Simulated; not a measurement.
# AlN (F-43m):N_i (6-fold void), thermodynamic levels from a 54-atom cell

Aim: at which Fermi levels does N_i (6-fold void) in AlN (F-43m) change its charge? The model is a cell of 54 host atoms with 1 N put in.

Calculated with an electronic-structure code; place-levels on r2SCAN runs: charge-transition levels and formation energies with image-charge correction and potential alignment at the atomic sites.

## Step 1: The structure

The cell holds 55 atoms: 27 Al and 28 N. Cell: a = 9.270 Å, b = 9.270 Å, c = 9.270 Å, α = 60.0°, β = 60.0°, γ = 60.0°. It derives from AlN (space group F-43m). Nearest the centre at fractional (0.875, 0.208, 0.208): N55 at 0.00 Å, N2 at 1.81 Å, N40 at 1.81 Å, N44 at 1.81 Å, Al7 at 1.81 Å, Al3 at 1.81 Å, Al45 at 1.81 Å, Al1 at 2.84 Å.

Coordinates:

```xyz
55
Lattice="0.0000 6.5546 6.5546 6.5546 0.0000 6.5546 6.5546 6.5546 0.0000" Properties=species:S:1:pos:R:3 pbc="T T T"
Al    0.0000    0.0000    0.0000
N     1.0924    1.0924    1.0924
Al    2.1849    2.1849    0.0000
N     3.2773    3.2773    1.0924
Al    4.3698    4.3698    0.0000
N     5.4622    5.4622    1.0924
Al    2.1849    0.0000    2.1849
N     3.2773    1.0924    3.2773
Al    4.3698    2.1849    2.1849
N     5.4622    3.2773    3.2773
Al    6.5546    4.3698    2.1849
N     7.6471    5.4622    3.2773
Al    4.3698    0.0000    4.3698
N     5.4622    1.0924    5.4622
Al    6.5546    2.1849    4.3698
N     7.6471    3.2773    5.4622
Al    8.7395    4.3698    4.3698
N     9.8320    5.4622    5.4622
Al    0.0000    2.1849    2.1849
N     1.0924    3.2773    3.2773
Al    2.1849    4.3698    2.1849
N     3.2773    5.4622    3.2773
Al    4.3698    6.5546    2.1849
N     5.4622    7.6471    3.2773
Al    2.1849    2.1849    4.3698
N     3.2773    3.2773    5.4622
Al    4.3698    4.3698    4.3698
N     5.4622    5.4622    5.4622
Al    6.5546    6.5546    4.3698
N     7.6471    7.6471    5.4622
Al    4.3698    2.1849    6.5546
N     5.4622    3.2773    7.6471
Al    6.5546    4.3698    6.5546
N     7.6471    5.4622    7.6471
Al    8.7395    6.5546    6.5546
N     9.8320    7.6471    7.6471
Al    0.0000    4.3698    4.3698
N     1.0924    5.4622    5.4622
Al    2.1849    6.5546    4.3698
N     3.2773    7.6471    5.4622
Al    4.3698    8.7395    4.3698
N     5.4622    9.8320    5.4622
Al    2.1849    4.3698    6.5546
N     3.2773    5.4622    7.6471
Al    4.3698    6.5546    6.5546
N     5.4622    7.6471    7.6471
Al    6.5546    8.7395    6.5546
N     7.6471    9.8320    7.6471
Al    4.3698    4.3698    8.7395
N     5.4622    5.4622    9.8320
Al    6.5546    6.5546    8.7395
N     7.6471    7.6471    9.8320
Al    8.7395    8.7395    8.7395
N     9.8320    9.8320    9.8320
N     2.7311    7.1009    7.1009
```

Known beforehand: the electronic dielectric constant, 4.64, and the static one, 8.52, computed on the host (DFPT, PBEsol, on the r2SCAN cell), and a cell off the functional's own equilibrium shifts the ionic part.

The cell's shortest repeat is 9.3 Å.

## Step 2: What was run first

Levels follow from differences of total energies between charge states, each relaxed by itself.

Random displacements of about 0.05 Å break the site symmetry at the start, so that the relaxation can reach a distorted minimum if there is one. Forces are taken at one point at (¼, ¼, ¼). The cell holds 3 electrons more than the neutral one, with a uniform background that keeps it neutral on the whole.

The sampling was tested on the host first: at the k-points planned (1x1x1 shifted 0.25 0.25 0.25) its energy lies 0.045 eV an atom from the dense-mesh value, so the final energies take a denser sampling.

One of the inputs; charge, spin and start change from state to state.

qm3.relax/input.yaml

```yaml
crystal:
  lattice:
    - [0.0, 6.55463774, 6.55463774]
    - [6.55463774, 0.0, 6.55463774]
    - [6.55463774, 6.55463774, 0.0]
  atoms:
    - { symbol: Al, position: [0.0, 0.0, 0.0] }
    - { symbol: "N", position: [0.08333333, 0.08333333, 0.08333333] }
    - { symbol: Al, position: [0.0, 0.0, 0.33333333] }
    - { symbol: "N", position: [0.08333333, 0.08333333, 0.41666667] }
    - { symbol: Al, position: [0.0, 0.0, 0.66666667] }
    - { symbol: "N", position: [0.08333333, 0.08333333, 0.75] }
    - { symbol: Al, position: [0.0, 0.33333333, 0.0] }
    - { symbol: "N", position: [0.08333333, 0.41666667, 0.08333333] }
    - { symbol: Al, position: [0.0, 0.33333333, 0.33333333] }
    - { symbol: "N", position: [0.08333333, 0.41666667, 0.41666667] }
    - { symbol: Al, position: [0.0, 0.33333333, 0.66666667] }
    - { symbol: "N", position: [0.08333333, 0.41666667, 0.75] }
    - { symbol: Al, position: [0.0, 0.66666667, 0.0] }
    - { symbol: "N", position: [0.08333333, 0.75, 0.08333333] }
    - { symbol: Al, position: [0.0, 0.66666667, 0.33333333] }
    - { symbol: "N", position: [0.08333333, 0.75, 0.41666667] }
    - { symbol: Al, position: [0.0, 0.66666667, 0.66666667] }
    - { symbol: "N", position: [0.08333333, 0.75, 0.75] }
    - { symbol: Al, position: [0.33333333, 0.0, 0.0] }
    - { symbol: "N", position: [0.41666667, 0.08333333, 0.08333333] }
    - { symbol: Al, position: [0.33333333, 0.0, 0.33333333] }
    - { symbol: "N", position: [0.41666667, 0.08333333, 0.41666667] }
    - { symbol: Al, position: [0.33333333, 0.0, 0.66666667] }
    - { symbol: "N", position: [0.41666667, 0.08333333, 0.75] }
    - { symbol: Al, position: [0.33333333, 0.33333333, 0.0] }
    - { symbol: "N", position: [0.41666667, 0.41666667, 0.08333333] }
    - { symbol: Al, position: [0.33333333, 0.33333333, 0.33333333] }
    - { symbol: "N", position: [0.41666667, 0.41666667, 0.41666667] }
    - { symbol: Al, position: [0.33333333, 0.33333333, 0.66666667] }
    - { symbol: "N", position: [0.41666667, 0.41666667, 0.75] }
    - { symbol: Al, position: [0.33333333, 0.66666667, 0.0] }
    - { symbol: "N", position: [0.41666667, 0.75, 0.08333333] }
    - { symbol: Al, position: [0.33333333, 0.66666667, 0.33333333] }
    - { symbol: "N", position: [0.41666667, 0.75, 0.41666667] }
    - { symbol: Al, position: [0.33333333, 0.66666667, 0.66666667] }
    - { symbol: "N", position: [0.41666667, 0.75, 0.75] }
    - { symbol: Al, position: [0.66666667, 0.0, 0.0] }
    - { symbol: "N", position: [0.75, 0.08333333, 0.08333333] }
    - { symbol: Al, position: [0.66666667, 0.0, 0.33333333] }
    - { symbol: "N", position: [0.75, 0.08333333, 0.41666667] }
    - { symbol: Al, position: [0.66666667, 0.0, 0.66666667] }
    - { symbol: "N", position: [0.75, 0.08333333, 0.75] }
    - { symbol: Al, position: [0.66666667, 0.33333333, 0.0] }
    - { symbol: "N", position: [0.75, 0.41666667, 0.08333333] }
    - { symbol: Al, position: [0.66666667, 0.33333333, 0.33333333] }
    - { symbol: "N", position: [0.75, 0.41666667, 0.41666667] }
    - { symbol: Al, position: [0.66666667, 0.33333333, 0.66666667] }
    - { symbol: "N", position: [0.75, 0.41666667, 0.75] }
    - { symbol: Al, position: [0.66666667, 0.66666667, 0.0] }
    - { symbol: "N", position: [0.75, 0.75, 0.08333333] }
    - { symbol: Al, position: [0.66666667, 0.66666667, 0.33333333] }
    - { symbol: "N", position: [0.75, 0.75, 0.41666667] }
    - { symbol: Al, position: [0.66666667, 0.66666667, 0.66666667] }
    - { symbol: "N", position: [0.75, 0.75, 0.75] }
    - { symbol: "N", position: [0.875, 0.208333, 0.208333] }
  host:
    repeats: [3, 3, 3]
    atoms:
      - { symbol: Al, position: [0.0, 0.0, 0.0] }
      - { symbol: "N", position: [0.25, 0.25, 0.25] }
total_charge: -3
basis:
  ecutwfc: 500
  xc_grid: 2
hamiltonian:
  xc: r2scan
kpoints:
  mp_grid: { grid: [1, 1, 1], shift: [0.25, 0.25, 0.25] }
scf:
  occupations: { method: fixed }
  max_iter: 100
output:
  forces: true
  charged_corrections:
    epsilon: 4.64
    static_epsilon: 8.52
    defect_position: [0.875, 0.208333, 0.208333]
relax:
  f_tol: 0.02
  max_steps: 80
  random_displacement: { amplitude: 0.05, seed: 8675 }
checkpoint:
  write: "../qm3.relax.run"
  compress: false
  write_wavefunctions: true
  write_every: 100000
```

Run with:

```
$ dft run input.yaml --threads 4 --pin off --max-ram 7536MiB --backend cpu --events-out ev --progress --plain --runs-dir out
```

Defect states can disperse in a cell of this size, so the energy is taken again at a 2×2×2 shifted mesh, on the relaxed structure.

The run of this state that the levels use, under r2SCAN:

qm3.point/input.yaml

```yaml
crystal:
  checkpoint: "../qm3.relax.run"
  host: checkpoint
total_charge: -3
basis:
  ecutwfc: 500
  xc_grid: 2
hamiltonian:
  xc: r2scan
kpoints:
  mp_grid: { grid: [2, 2, 2], shift: [0.5, 0.5, 0.5] }
scf:
  occupations: { method: fermi_dirac, width: 0.01 }
  max_iter: 100
output:
  forces: true
  eigenvalues: true
  charged_corrections:
    epsilon: 4.64
    static_epsilon: 8.52
    defect_position: [0.875, 0.208333, 0.208333]
  eigenstates: { localisation: true }
  populations: true
  band_densities: [{ bands: [v1, v1] }, { bands: [c1, c1] }]
  write_density: true
  write_potential: true
  volumetric_format: npy
checkpoint:
  read: "../qm3.relax.run"
  write: "../qm3.point.run"
  compress: false
  write_wavefunctions: false
  write_every: 100000
```

Relaxations under r2SCAN at one point at (¼, ¼, ¼); times on 4 threads of Arm Neoverse V1, shared host:

```tsv
charge	moment (μB)	occupations	outcome	steps	largest displacement against the far atoms (Å)	time
−3	0	fixed	converged	11	0.94	87 s
−3	2	fixed	converged	15	0.90	4.8 min
−2	1	fixed	converged	12	0.94	3.6 min
−1	0	fixed	converged	17	1.17	2.1 min
−1	2	fixed	converged	16	0.97	4.6 min
0	1	fixed	converged	15	1.10	4.5 min
+1	0	fixed	converged	19	1.11	2.5 min
+1	2	fixed	converged	11	1.24	3.4 min
```

Single points under r2SCAN at a 2×2×2 shifted mesh; times on 4 threads of Arm Neoverse V1, shared host:

```tsv
charge	moment (μB)	occupations	outcome	time
−3	0	fermi-dirac	converged	48 s
−3	2	fermi-dirac	converged	1.8 min
−2	1	fermi-dirac	converged	1.7 min
−1	0	fermi-dirac	converged	48 s
−1	2	fermi-dirac	converged	1.8 min
0	1	fermi-dirac	converged	1.7 min
+1	0	fermi-dirac	converged	51 s
+1	2	fermi-dirac	converged	1.8 min
```

Distances (Å) from N55 to the nearest atoms after relaxation with r2SCAN:

```tsv
charge	moment (μB)	1.	2.	3.	4.	5.	6.
−3	0	Al 1.75	Al 1.75	Al 1.75	Al 1.75	N 2.41	N 2.41
−3	2	Al 1.79	Al 1.79	Al 1.81	Al 1.82	N 2.23	N 2.33
−2	1	Al 1.80	Al 1.80	Al 1.80	Al 1.81	N 2.25	N 2.27
−1	0	N 1.49	Al 1.74	Al 1.89	Al 1.89	N 2.47	N 2.70
−1	2	Al 1.84	Al 1.86	Al 1.86	Al 1.87	N 2.26	N 2.26
0	1	N 1.36	Al 1.74	Al 1.88	Al 2.53	N 2.54	N 2.61
+1	0	N 1.27	Al 1.78	Al 1.94	N 2.53	N 2.54	Al 2.62
+1	2	N 1.27	Al 1.86	Al 1.86	Al 2.57	Al 2.63	N 2.72
```

(Part 1 of 2 ends here.)

[Logs are printed without paths, hosts, clocks, repeated set-up lines and the standing remarks that a program may print on its own settings, such as how far it seeks lower states.]

[Hosts, paths, dates, database ids (printed as entryN), source tags and the programs' standing remarks are cut or masked in the printed files.]

[Where a table of states has a column of steps, it counts the stored structures, which are thinned; the runs took as many ionic steps or more.]

[A defect's name tells the site on which it was built; relaxed atoms can leave that site.]

[For some hosts the program warned that the k-mesh of the response run may be too coarse for force constants and the static dielectric constant; such warnings are not shown here.]
